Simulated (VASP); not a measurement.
# Settings for C₃O₂: excited state by fixed occupations

C₃O₂, molecule in box, 5 atoms in the cell. BLYP, excited states by fixed occupations; PAW potentials O, C (PBE set). VASP 6.6.1.

Wanted: vertical excitation within 0.03 eV; triplet within 0.03 eV.

Electron moved: highest filled to lowest empty level.

POSCAR of the starting run:
```
C3O2
1.0
    8.5970000000      0.0000000000      0.0000000000
    0.0000000000     12.4040000000      0.0000000000
    0.0000000000      0.0000000000     11.1230000000
O C
2 3
Direct
    0.5347376500      0.3345614000      0.6133997500
    0.4652623500      0.6654386000      0.3866002500
    0.5180928900      0.4133082900      0.5594285500
    0.4997499200      0.4999879100      0.5000269700
    0.4816977400      0.5866755900      0.4405894300
```

The series start from Algorithm at fixed occupations: Damped, LDIAG false; Cutoff (eV): 430; SCF threshold (eV): 1e-5; Vacuum (Å): 8. Each series keeps the choices made before it, and each single choice may use up half of a tolerance. Times cover all steps of a run.

## Algorithm at fixed occupations

| Algorithm at fixed occupations | Vertical excitation (eV) | Triplet (eV) | Time (s) |
|---|---|---|---|
| Damped, LDIAG false | 4.386 | 4.039 | 303 |
| All, LDIAG false | 4.386 | 4.040 | 504 |
| VeryFast, LDIAG false | no result | no result | 1373 |
| Normal | 4.386 | 4.039 | 275 |

## Cutoff (eV)

| Cutoff (eV) | Vertical excitation (eV) | Triplet (eV) | Time (s) |
|---|---|---|---|
| 300 | 4.442 | 4.106 | 576 |
| 360 | 4.409 | 4.061 | 214 |
| 430 | 4.386 | 4.039 | 303 |
| 520 | 4.380 | 4.033 | 326 |
| 650 (reference) | 4.380 | 4.032 | 600 |

## SCF threshold (eV)

| SCF threshold (eV) | Vertical excitation (eV) | Triplet (eV) | Time (s) |
|---|---|---|---|
| 0.0001 | 4.386 | 4.039 | 199 |
| 1e-5 (reference) | 4.386 | 4.039 | 303 |
| 1e-6 | no result | no result | 1018 |

## Vacuum (Å)

| Vacuum (Å) | Vertical excitation (eV) | Triplet (eV) | Time (s) |
|---|---|---|---|
| 6 | 4.388 | 4.039 | 189 |
| 8 | 4.386 | 4.039 | 199 |
| 10 | 4.386 | 4.039 | 254 |
| 12 (reference) | 4.385 | 4.039 | 523 |

## Question

The rows run from the loosest to the tightest (no order: algorithm at fixed occupations). For each series: choose the loosest value from which every tighter one stays within half of the tolerance; where there is no order, keep the first row unless others stay within half of the tolerance and take at least 30 % less time, and then take the fastest.

## Answer

- Algorithm at fixed occupations: Damped, LDIAG false
- Cutoff (eV): 430
- SCF threshold (eV): 0.0001
- Vacuum (Å): 6

## All choices together

| Input | Vertical excitation (eV) | Triplet (eV) |
|---|---|---|
| fixed occupations from random orbitals, ALGO = Normal, at the starting cutoff and vacuum (naive) | 4.386 | 4.039 |
| chosen settings | 4.388 | 4.039 |
| reference settings throughout | 4.380 | 4.032 |

The tolerance is met.

The naive input against the chosen one: EDIFF 1e-5 instead of 0.0001; NELM 100 instead of 300; ALGO Normal instead of Damped; TIME left to the program instead of 0.4; LDIAG left to the program instead of no.

## The input

INCAR.step1:
```
SYSTEM = C3O2
AGGAC = 1.0
AGGAX = 1.0
ALDAC = 0.0
ALDAX = 1.0
ALGO = Normal
EDIFF = 1E-4
ENCUT = 430
GGA = B5
ISMEAR = 0
ISPIN = 2
ISYM = 0
LASPH = .TRUE.
LCHARG = .FALSE.
LMAXMIX = 4
LORBIT = 11
LREAL = .FALSE.
LWAVE = .TRUE.
MAGMOM = 5*0
NBANDS = 20
NELM = 200
NUPDOWN = 0
PREC = Accurate
SIGMA = 0.01
```

INCAR.step2, as INCAR.step1 but for:
```
- ALGO = Normal
- ISMEAR = 0
- LWAVE = .TRUE.
- NELM = 200
- NUPDOWN = 0
+ ALGO = Damped
+ FERDO = 11*1 1*0 1*1 7*0
+ FERWE = 12*1 8*0
+ ISMEAR = -2
+ ISTART = 1
+ LDIAG = .FALSE.
+ LWAVE = .FALSE.
+ NELM = 300
+ TIME = 0.4
```

INCAR.step3, as INCAR.step2 but for:
```
- FERDO = 11*1 1*0 1*1 7*0
- FERWE = 12*1 8*0
+ FERDO = 11*1 9*0
+ FERWE = 13*1 7*0
```

KPOINTS:
```
k-points
0
Gamma
  1 1 1
```

POSCAR:
```
C3O2
1.0
    6.5970000000      0.0000000000      0.0000000000
    0.0000000000     10.4040000000      0.0000000000
    0.0000000000      0.0000000000      9.1230000000
O C
2 3
Direct
    0.5452685200      0.3027594400      0.6382610200
    0.4547314800      0.6972405600      0.3617389800
    0.5235778300      0.3966437000      0.5724574200
    0.4996741100      0.4999855900      0.5000328800
    0.4761493300      0.6033370800      0.4275645100
```

Commands (each step's output is kept before the next begins):
```
cat potpaw_PBE.64/O/POTCAR potpaw_PBE.64/C/POTCAR > POTCAR
cp INCAR.step1 INCAR
mpirun -np 4 vasp_gam > vasp.out
cp WAVECAR WAVECAR.0
cp INCAR.step2 INCAR
mpirun -np 4 vasp_gam > vasp.out
cp WAVECAR.0 WAVECAR
cp INCAR.step3 INCAR
mpirun -np 4 vasp_gam > vasp.out
```

The naive input happens to agree within the tolerance here, in 367 s.

Limits: The excited determinant mixes singlet and triplet.

The chosen input took VASP 6.6.1 189 s on 4 cores (Intel Xeon Platinum 8259CL @ 2.50GHz (Skylake/Cascade Lake)), a shared host.
